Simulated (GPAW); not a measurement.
Set up this calculation in GPAW 26.7.0, as an ASE script.

| Item | Value |
| --- | --- |
| Task | relaxation of the atoms |
| Functional | PBE |
| Potentials or basis | GPAW PAW data sets (gpaw-data 1.2.1) |
| Cutoff | 600 eV |
| Basis | pw |
| k mesh | 8 × 8 × 8 |
| Occupations | fermi-dirac, width 0.05 eV |
| Spin | no spin polarisation |
| Maxiter | 150 |
| Optimizer | BFGS |
| Fmax | 0.02 eV/Å |
| Max steps | 60 |
| Convergence | density=1e-05 forces=0.0001 |

The structure of TiTe lies in POSCAR:

```
TiTe
1.0
    0.0000000000      3.0500668100      3.0500668100
    2.9890654738      0.0000000000      3.0500668100
    2.9890654738      3.0500668100      0.0000000000
Ti Te
1 1
Direct
    0.5000000000      0.5000000000      0.5000000000
    0.0000000000      0.0000000000      0.0000000000
```

The cell comes from a database or a generator and needn't be the stable form of this composition.

The cell isn't the ideal one: strain = -0.02.

These files were run (other wordings do the same):

run.py

```python
from ase.io import read, write
from ase.optimize import BFGS
from gpaw import GPAW, PW

atoms = read('POSCAR')

calc = GPAW(mode=PW(600),
            xc='PBE',
            kpts={'size': (8, 8, 8), 'gamma': True},
            occupations={'name': 'fermi-dirac', 'width': 0.05},
            nbands=19,
            convergence={'density': 1e-05, 'forces': 0.0001},
            maxiter=150,
            txt='gpaw.txt')
atoms.calc = calc
opt = BFGS(atoms, trajectory='relax.traj', logfile='-')
done = opt.run(fmax=0.02, steps=60)
calc.write('gs.gpw')
write('result.traj', atoms)
print('Converged:', done)
print('Cell:', atoms.cell.cellpar().round(4))
print('Volume:', round(atoms.get_volume(), 4))
print(atoms.get_scaled_positions().round(5))
```

Potentials or basis: GPAW PAW data sets (gpaw-data 1.2.1), pw.

Command:

```bash
$ OMP_NUM_THREADS=1 python run.py
```

Results of the run:

* Band gap on the k mesh: none (metal or under the smearing width)

Caveat: the density grid can change from cell to cell, which puts small steps into energies and stress; the relaxation stopped at its first step, so nothing moved; the real-space grid changes only in steps as the cell moves.

Wall time 32 s on 1 thread of Arm Neoverse V2 (shared host), peak memory 0.2 GiB.
